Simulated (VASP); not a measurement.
# Zn2SnN2 (Immm) in VASP: relaxation of cell and atoms with PBE

Aim: the relaxation of cell and atoms of Zn2SnN2 with PBE.

All numbers are computed with VASP 6.6.1; they aren't measurements. Logs are shortened: lines on timing, memory, paths and dates and some standing lists are left out, and cuts for length are marked.

## Step 1: The structure

The structure is orthorhombic, space group Immm (No. 71). The conventional cell has a = 3.085 Å, b = 4.652 Å, c = 10.234 Å, α = 90.00°, β = 90.00°, γ = 90.00°. Zn (site symmetry mm2) has 4 N at 2.39 to 2.40 Å as nearest neighbours. Sn (site symmetry mmm) has 4 N at 2.05 Å as nearest neighbours. N (site symmetry mm2) has 2 Sn at 2.05 Å as nearest neighbours.

The cell was built by a generator and needn't be a form met in nature.

## Step 2: Relaxation of cell and atoms, PBE

Contents of INCAR:

```
PREC = Normal
ENCUT = 520
EDIFF = 1E-4
ISMEAR = 0
SIGMA = 0.15
LREAL = False
LASPH = True
NELM = 60
ALGO = Fast
ISIF = 3
LWAVE = False
LCHARG = False
GGA = PE
IBRION = 2
NSW = 24
EDIFFG = -0.08
```

Contents of KPOINTS:

```
regular mesh
0
Gamma
  5 5 5
```

Contents of POSCAR:

```
Zn2SnN2
1.0
   -1.5424576800      2.3258206500      5.1170732500
    1.5424576800     -2.3258206500      5.1170732500
    1.5424576800      2.3258206500     -5.1170732500
Zn Sn N
2 1 2
Direct
    0.1883010100      0.6883010100      0.5000000000
    0.8116989900      0.3116989900      0.5000000000
    0.5000000000      0.0000000000      0.5000000000
    0.3674989900      0.3674989900      0.0000000000
    0.6325010100      0.6325010100      0.0000000000
```

Potentials or basis: VASP PAW PBE potentials, release 64 (Zn, Sn_d, N).

Launch:

```sh
$ cat potpaw_PBE.64/Zn/POTCAR potpaw_PBE.64/Sn_d/POTCAR potpaw_PBE.64/N/POTCAR > POTCAR
$ mpirun -np 1 vasp_std > vasp.out
```

OUTCAR:

```text
PREC = Normal
   ENCUT = 520
   EDIFF = 1E-4
   ISMEAR = 0
   LREAL = False
   LASPH = True
   NELM = 60
   ISIF = 3
   GGA = PE
   IBRION = 2
   NSW = 24
   EDIFFG = -0.08

 ion  position               nearest neighbor table
   1  0.188  0.688  0.500-   5 2.39   5 2.39   4 2.40   4 2.40   3 3.19   3 3.39   3 3.39   3 3.39
                             3 3.39
   2  0.812  0.312  0.500-   4 2.39   4 2.39   5 2.40   5 2.40   3 3.19   3 3.39   3 3.39   3 3.39
                             3 3.39
   3  0.500  0.000  0.500-   5 2.05   4 2.05   5 2.05   4 2.05   2 3.19   1 3.19   1 3.39   1 3.39
                             1 3.39   2 3.39   2 3.39   1 3.39   2 3.39   2 3.39
   4  0.367  0.367  0.000-   3 2.05   3 2.05   2 2.39   2 2.39   1 2.40   1 2.40
   5  0.633  0.633  0.000-   3 2.05   3 2.05   1 2.39   1 2.39   2 2.40   2 2.40

  LATTYP: Found a body centered orthorhombic cell.
 ALAT       =     3.0849153600
 B/A-ratio  =     1.5078667507
 C/A-ratio  =     3.3174804835

  Lattice vectors:

 A1 = (  -1.5424576800,   2.3258206500,   5.1170732500)
 A2 = (   1.5424576800,  -2.3258206500,   5.1170732500)
 A3 = (   1.5424576800,   2.3258206500,  -5.1170732500)

Analysis of symmetry for initial positions (statically):
=====================================================================
 Subroutine PRICEL returns:
 Original cell was already a primitive cell.

 Routine SETGRP: Setting up the symmetry group for a
 body centered orthorhombic supercell.

 Subroutine GETGRP returns: Found  8 space group operations
 (whereof  8 operations were pure point group operations)
 out of a pool of  8 trial point group operations.

The static configuration has the point symmetry D_2h.

Analysis of symmetry for dynamics (positions and initial velocities):
=====================================================================
 Subroutine PRICEL returns:
 Original cell was already a primitive cell.

 Routine SETGRP: Setting up the symmetry group for a
 body centered orthorhombic supercell.

 Subroutine GETGRP returns: Found  8 space group operations
 (whereof  8 operations were pure point group operations)
 out of a pool of  8 trial point group operations.

The dynamic configuration has the point symmetry D_2h.

 Subroutine INISYM returns: Found  8 space group operations
 (whereof  8 operations are pure point group operations),
 and found     1 'primitive' translations

----------------------------------------------------------------------------------------

                                     Primitive cell

  volume of cell :      73.4296

  direct lattice vectors                    reciprocal lattice vectors
    -1.542457680  2.325820650  5.117073250     0.000000000  0.214977883  0.097712105
     1.542457680 -2.325820650  5.117073250     0.324158002  0.000000000  0.097712105
     1.542457680  2.325820650 -5.117073250     0.324158002  0.214977883  0.000000000

  length of vectors
     5.828641011  5.828641011  5.828641011     0.236142215  0.338564714  0.388965166

  position of ions in fractional coordinates (direct lattice)
     0.188301010  0.688301010  0.500000000
     0.811698990  0.311698990  0.500000000
     0.500000000  0.000000000  0.500000000
     0.367498990  0.367498990  0.000000000
     0.632501010  0.632501010  0.000000000

  ion indices of the primitive-cell ions
   primitive index   ion index
                 1           1
                 2           2
                 3           3
                 4           4
                 5           5

----------------------------------------------------------------------------------------

 KPOINTS: regular mesh

Automatic generation of k-mesh.
 Grid dimensions read from file:
 generate k-points for:    5    5    5

 Generating k-lattice:

  Cartesian coordinates                     Fractional coordinates (reciprocal lattice)
     0.000000000  0.042995577  0.019542421     0.200000000  0.000000000 -0.000000000
     0.064831600  0.000000000  0.019542421     0.000000000  0.200000000 -0.000000000
     0.064831600  0.042995577  0.000000000     0.000000000  0.000000000  0.200000000

  Length of vectors
     0.047228443  0.067712943  0.077793033

  Shift w.r.t. Gamma in fractional coordinates (k-lattice)
     0.000000000  0.000000000  0.000000000

 Subroutine IBZKPT returns following result:
 ===========================================

 Found     27 irreducible k-points:

 Following reciprocal coordinates:
            Coordinates               Weight
  0.000000  0.000000  0.000000      1.000000
  0.200000  0.000000 -0.000000      4.000000
  0.400000  0.000000 -0.000000      4.000000
  0.000000  0.200000 -0.000000      4.000000
  0.200000  0.200000 -0.000000      8.000000
  0.400000  0.200000 -0.000000      8.000000
[... 16 lines left out ...]
 -0.400000 -0.200000  0.200000      4.000000
 -0.200000 -0.200000  0.200000      2.000000
 [... further k-points ...]
   k-points           NKPTS =     27   k-points in BZ     NKDIM =     27   number of bands    NBANDS=     28
   number of dos      NEDOS =    301   number of ions     NIONS =      5
   total plane-waves  NPLWV =  46656
   dimension x,y,z NGX =    36 NGY =   36 NGZ =   36
   dimension x,y,z NGXF=    72 NGYF=   72 NGZF=   72
   ions per type =               2   1   2
   NGX,Y,Z   is equivalent  to a cutoff of  10.27, 10.27, 10.27 a.u.
   NGXF,Y,Z  is equivalent  to a cutoff of  20.54, 20.54, 20.54 a.u.
 SYSTEM =  unknown system
   PREC   = normal    normal or accurate (medium, high low for compatibility)
   ISTART =      0    job   : 0-new  1-cont  2-samecut
   ICHARG =      2    charge: 1-file 2-atom 10-const
   ISPIN  =      1    spin polarized calculation?
   LNONCOLLINEAR =      F non collinear calculations
   LSORBIT =      F    spin-orbit coupling
   LASPH  =      T    aspherical Exc in radial PAW
   ENCUT  =  520.0 eV  38.22 Ry    6.18 a.u.  10.84 10.84 10.84*2*pi/ulx,y,z
   NELM   =     60;   NELMIN=  2; NELMDL= -5     # of ELM steps
   EDIFF  = 0.1E-03   stopping-criterion for ELM
   LREAL  =      F    real-space projection
   EDIFFG = -.8E-01   stopping-criterion for IOM
   NSW    =     24    number of steps for IOM
   IBRION =      2    ionic relax: 0-MD 1-quasi-New 2-CG
   NFREE  =      1    steps in history (QN), initial steepest desc. (CG)
   ISIF   =      3    stress and relaxation
   ISYM   =      2    0-nonsym 1-usesym 2-fastsym
   POTIM  = 0.5000    time-step for ionic-motion
   TEBEG  =    0.0;   TEEND  =   0.0 temperature during run
   PSTRESS=    0.0 pullay stress
   NELECT =      48.0000    total number of electrons
   NUPDOWN=      -1.0000    fix difference up-down
   EMIN   =  10.00;   EMAX   =-10.00  energy-range for DOS
   EFERMI =   0.00;   METHOD = LEGACY
   ISMEAR =     0;   SIGMA  =   0.15  broadening in eV -4-tet -1-fermi 0-gaus
   EFERMI_NEDOS =   21; number of points for ismear=-14 and -15
   IALGO  =     68    algorithm
   IMIX   =      4    mixing-type and parameters
     AMIX     =   0.40;   BMIX     =  1.00
     AMIX_MAG =   1.60;   BMIX_MAG =  1.00
  volume/ion in A,a.u.               =      14.69        99.11
  Fermi-wavevector in a.u.,A,eV,Ry     =   1.420795  2.684914 27.465531  2.018660
  Thomas-Fermi vector in A             =   2.541673
   LORBIT       =      0    0 simple, 1 ext, 2 COOP (PROOUT), +10 PAW based schemes
   GGA     = PE    functional components
   LHFCALC =     F    Hartree Fock is set to
   AEXX    =    0.0000 exact exchange contribution
   IVDW    =     0    specifies the selected vdW correction
   LEPSILON=     F    determine dielectric tensor
   LRPA    =     F    only Hartree local field effects (RPA)
 conjugate gradient relaxation of ions
 non-spin polarized calculation
 RMM-DIIS sequential band-by-band and
 Gauss-broadening in eV      SIGMA  =   0.15
  energy-cutoff  :      520.00
  volume of cell :       73.43
 maximum number of plane-waves:      1998
   NGX = 21   NGY = 21   NGZ = 21

--------------------------------------- Ionic step        1  -------------------------------------------

 number of electron      47.9999994 magnetization

 Free energy of the ion-electron system (eV)
  ---------------------------------------------------
  ext. energy  EPLUGINS =         0.00000000
  ---------------------------------------------------
  free energy    TOTEN  =       -19.08653992 eV

  energy without entropy =      -19.07394062  energy(sigma->0) =      -19.08024027

------------------------ aborting loop because EDIFF is reached ----------------------------------------

  FORCE on cell =-STRESS in cart. coord.  units (eV):
  Direction    XX          YY          ZZ          XY          YZ          ZX
  --------------------------------------------------------------------------------------
  -------------------------------------------------------------------------------------
  Total        6.1998288     -4.4441286      3.9689110      0.0000000      0.0000000      0.0000000
  in kB      135.2755077    -96.9674763     86.5985932      0.0000000      0.0000000      0.0000000
  external PRESSURE =      41.6355415 kB  Pullay stress =       0.0000000 kB
[... 65 lines left out ...]
--------------------------------------- Ionic step        3  -------------------------------------------

 number of electron      48.0000002 magnetization

 E-fermi :   4.8753     XC(G=0): -10.7338

 val. band max:        4.8449170190   @ k =  -0.2000  -0.4000   0.2000
 cond. band min:       4.8871939538   @ k =  -0.4000   0.2000   0.0000
 fundamental gap:      0.0422769348
 Fermi energy:         4.8753185598

 k-point     1 :       0.0000    0.0000    0.0000
  band No.  band energies     occupation
      1     -17.1455      2.00000
      2     -17.0033      2.00000
      3     -16.9720      2.00000
      4     -16.9564      2.00000
      5     -16.9053      2.00000
      6     -10.7049      2.00000
[... 767 lines left out ...]
  FREE ENERGIE OF THE ION-ELECTRON SYSTEM (eV)
  ---------------------------------------------------
  free  energy   TOTEN  =       -19.9034430870 eV

  energy  without entropy=      -19.8820984389  energy(sigma->0) =      -19.89277076

[... ionic steps 4 to 19 ...]

--------------------------------------- Ionic step       20  -------------------------------------------

 number of electron      48.0000011 magnetization

------------------------ aborting loop because EDIFF is reached ----------------------------------------
[... 73 lines left out ...]
--------------------------------------- Ionic step       22  -------------------------------------------

 number of electron      48.0000012 magnetization

 Free energy of the ion-electron system (eV)
  ---------------------------------------------------
  ext. energy  EPLUGINS =         0.00000000
  ---------------------------------------------------
  free energy    TOTEN  =       -20.87887545 eV

  energy without entropy =      -20.85754454  energy(sigma->0) =      -20.86820999

 E-fermi :   4.9152     XC(G=0): -10.9643

 val. band max:        4.8696720398   @ k =  -0.4000  -0.4000   0.4000
 cond. band min:       5.1134558668   @ k =   0.4000   0.0000  -0.0000
 fundamental gap:      0.2437838270
 Fermi energy:         4.9152108805

 k-point     1 :       0.0000    0.0000    0.0000
  band No.  band energies     occupation
      1     -16.3157      2.00000
      2     -16.2711      2.00000
      3     -16.2431      2.00000
      4     -16.2200      2.00000
      5     -16.2126      2.00000
      6     -10.5316      2.00000
[... 767 lines left out ...]
  FREE ENERGIE OF THE ION-ELECTRON SYSTEM (eV)
  ---------------------------------------------------
  free  energy   TOTEN  =       -20.8788754473 eV

  energy  without entropy=      -20.8575445388  energy(sigma->0) =      -20.86820999

 reached required accuracy - stopping structural energy minimisation
```

Wall time 5.6 min (1 thread of Intel Xeon Platinum 8559C (Emerald Rapids), shared host); peak memory 0.24 GiB.

What came out:

```
Free energy                            : -20.8789 eV
Relaxed volume                         : 14.59 Å³/atom
Relaxed cell                           : a = 6.213 Å, b = 6.213 Å, c = 6.213 Å, α = 147.28°, β = 145.58°, γ = 48.22°
Space group after relaxing (to 0.05 Å) : Immm (No. 71)
Energy gained by relaxing              : 358.5 meV/atom
Ionic steps                            : 22
Pressure after relaxing                : -0.2 GPa
Largest force after relaxing           : 0.044 eV/Å
Band gap on the k mesh                 : none (metal or under the smearing width)
```

Forces in eV/Å, atoms in the order of the input:
```
Zn   0.000  0.000  0.001
Zn   0.000  0.000 -0.001
Sn   0.000  0.000  0.000
N    0.000  0.000  0.044
N    0.000  0.000 -0.044
```

Step by step:
```csv
step,energy change (eV),largest force (eV/Å),pressure (GPa),volume (Å³)
1,0.0000,2.9504,4.16,73.43
2,-0.7832,0.6006,-8.10,77.34
3,-0.8169,0.4261,-9.13,77.96
4,-1.4380,0.2923,-0.45,69.44
5,-1.4718,0.2871,2.88,67.64
6,-1.4718,0.2866,3.87,67.35
7,-1.5388,0.4069,5.35,67.90
8,-1.5393,0.4073,5.67,67.87
9,-1.6186,0.4745,-1.51,72.64
10,-1.6190,0.4862,-0.56,72.18
11,-1.6190,0.4679,-1.11,72.39
12,-1.6597,0.4130,-1.40,72.63
13,-1.7522,0.2392,-0.49,73.34
14,-1.7323,0.2969,-2.77,74.58
15,-1.7858,0.0776,-1.15,73.84
16,-1.7867,0.0316,-1.00,73.94
17,-1.7880,0.1289,1.04,72.00
18,-1.7918,0.0890,-0.12,72.82
19,-1.7917,0.0905,0.22,72.72
20,-1.7918,0.0911,0.27,72.78
21,-1.7913,0.0174,-0.99,73.24
22,-1.7923,0.0440,-0.24,72.97
```

Final structure:
```
Zn Sn N
1.0
    -1.75002    1.83827    5.67088
     1.75002   -1.83827    5.67088
     1.75002    1.83827   -5.67088
Zn Sn N
2 1 2
Direct
  0.20851 0.70851 0.50000
  0.79149 0.29149 0.50000
  0.50000 0.00000 0.50000
  0.34960 0.34960 0.00000
  0.65040 0.65040 0.00000
```

Caveat: the k mesh is coarse (spacing up to 0.49 Å⁻¹), so the values aren't converged; the relaxation stopped at a loose force limit of 0.08 eV/Å, so its end isn't a converged minimum.
